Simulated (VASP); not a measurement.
## VASP 6.6.1 run: InSb

INCAR

```
LREAL = .FALSE.
ISIF = 2
NELM = 120
LWAVE = .FALSE.
LCHARG = .FALSE.
ISMEAR = -1
IMIX = 1
SIGMA = 0.02
PREC = Accurate
IBRION = -1
NBANDS = 16
AMIX = 0.1
LASPH = .TRUE.
GGA = PE
EDIFF = 1E-7
NSW = 0
ENCUT = 520
```

KPOINTS

```
KPOINTS created by Atomic Simulation Environment
0
Gamma
6 6 6
0 0 0
```

POSCAR

```
In Sb
 1.0000000000000000
    -0.0874536802000000    3.1920593279000000    3.1920593279000000
     3.1920593279000000   -0.0874536802000000    3.1920593279000000
     3.1920593279000000    3.1920593279000000   -0.0874536802000000
 In  Sb
   1   1
Cartesian
 -0.0161570735477885 -0.0161570735477885 -0.0161570735477885
  1.5903233174477889  1.5903233174477889  1.5903233174477887
```

The recommended PBE PAW datasets give the neutral cell 18 valence electrons.

Command

```
mpirun -np 1 vasp_std
```

How does this run end, and what does it give?

It converged. Results: gap between bands v and c on the k mesh 0.29 eV; least direct gap on the k mesh 0.30 eV; pressure 3.4 GPa; largest force 0.03 eV/Å. Band v is the last that the valence electrons fill when counted band by band, and c is the next.

OSZICAR

```
N       E                     dE             d eps       ncg     rms          rms(c)
DAV:   1     0.111990052420E+03    0.11199E+03   -0.79292E+03  1032   0.112E+03
DAV:   2     0.467389968774E+00   -0.11152E+03   -0.10770E+03  1136   0.283E+02
DAV:   3    -0.676882305165E+01   -0.72362E+01   -0.72087E+01  1352   0.731E+01
DAV:   4    -0.697226847471E+01   -0.20345E+00   -0.20341E+00  1240   0.139E+01
DAV:   5    -0.698335105689E+01   -0.11083E-01   -0.11082E-01  1576   0.271E+00    0.421E+00
DAV:   6    -0.694832725066E+01    0.35024E-01   -0.12031E-02  1448   0.156E+00    0.376E+00
DAV:   7    -0.692418561898E+01    0.24142E-01   -0.84658E-03  1504   0.119E+00    0.334E+00
DAV:   8    -0.690749175318E+01    0.16694E-01   -0.51470E-03  1576   0.939E-01    0.296E+00
DAV:   9    -0.689580237401E+01    0.11689E-01   -0.31054E-03  1536   0.751E-01    0.265E+00
DAV:  10    -0.688755306799E+01    0.82493E-02   -0.22786E-03  1528   0.602E-01    0.237E+00
...
DAV:  75    -0.686817866448E+01   -0.27398E-06   -0.16509E-08   872   0.650E-04    0.355E-03
DAV:  76    -0.686817890371E+01   -0.23923E-06   -0.14403E-08   792   0.600E-04    0.324E-03
DAV:  77    -0.686817911147E+01   -0.20776E-06   -0.12489E-08   832   0.564E-04    0.296E-03
DAV:  78    -0.686817929251E+01   -0.18104E-06   -0.10885E-08   768   0.519E-04    0.271E-03
DAV:  79    -0.686817945103E+01   -0.15852E-06   -0.94371E-09   728   0.488E-04    0.248E-03
DAV:  80    -0.686817958884E+01   -0.13781E-06   -0.82417E-09   672   0.450E-04    0.227E-03
DAV:  81    -0.686817970851E+01   -0.11967E-06   -0.71409E-09   600   0.423E-04    0.207E-03
DAV:  82    -0.686817981330E+01   -0.10479E-06   -0.62269E-09   664   0.390E-04    0.190E-03
DAV:  83    -0.686817990398E+01   -0.90675E-07   -0.53871E-09   560   0.366E-04
   1 F= -.68681799E+01 E0= -.68681780E+01  d E =-.380587E-05
```

On sound settings PBE gives a gap of 0.29 eV on its mesh and a pressure of 3.4 GPa for the intended cell.

The VASP run behind this (2 atoms in its input) needed 3.3 min of wall time on one MPI rank of Intel Xeon Platinum 8488C. The host was shared with other jobs.
